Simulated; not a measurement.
Crystal: GdSe.

```
Gd Se
1.0
     0.00000    3.18823    3.18823
     3.18823    0.00000    3.18823
     3.18823    3.18823    0.00000
Gd Se
1 1
Direct
  0.00000 0.00000 0.00000
  0.25000 0.25000 0.25000
```

The cell comes from a database or a generator and needn't be the stable form of this composition.

Alike in all runs: program unnamed; functional r2SCAN; potentials or basis built-in PAW; cutoff 500 eV (not typed: the program's choice for these potentials); k mesh 5 × 5 × 5; occupations gaussian, width 0.05 eV; hubbard terms Gd f U = 7 eV.

Starts and where they ended:

```tsv
start	free energy over the lowest (meV/atom)	net moment (μB)	site or absolute moments (μB)	gap
collinear spin, ferromagnetic start of up to 7 μB	0.0	7.55	Gd +7.17; Se -0.05	none (metal or under the smearing width)
collinear spin, ferromagnetic start of up to 2 μB; fixed moment 2	2533.7	2.00	Gd +1.98; Se -0.02	-
collinear spin, random start of up to 3.38 μB	0.0	-7.55	Gd -7.17; Se +0.05	none (metal or under the smearing width)
```

Runs with fixed or held moments lie higher by the price of the constraint. A still lower state may exist.

Caveats: the magnetic or orbital state may not be the lowest; spin-orbit coupling is left out, which moves the levels of the heavy elements; a cell with one magnetic atom can't hold antiferromagnetic order, which such compounds often take; the total moment is fixed, so each spin has its own Fermi level (some runs).

Timing: 3 timed runs behind this (r2SCAN+U single point; inputs of 2 atoms) needed 10 s to 2 min of wall time each, on 2 threads of Intel Xeon Platinum 8259CL (Skylake/Cascade Lake). Launch command: `dft run input.yaml --threads 2 --pin off --max-ram 5632MiB --backend cpu --events-out ev --progress --plain --runs-dir out`. The hosts were shared, and the program was a development build.
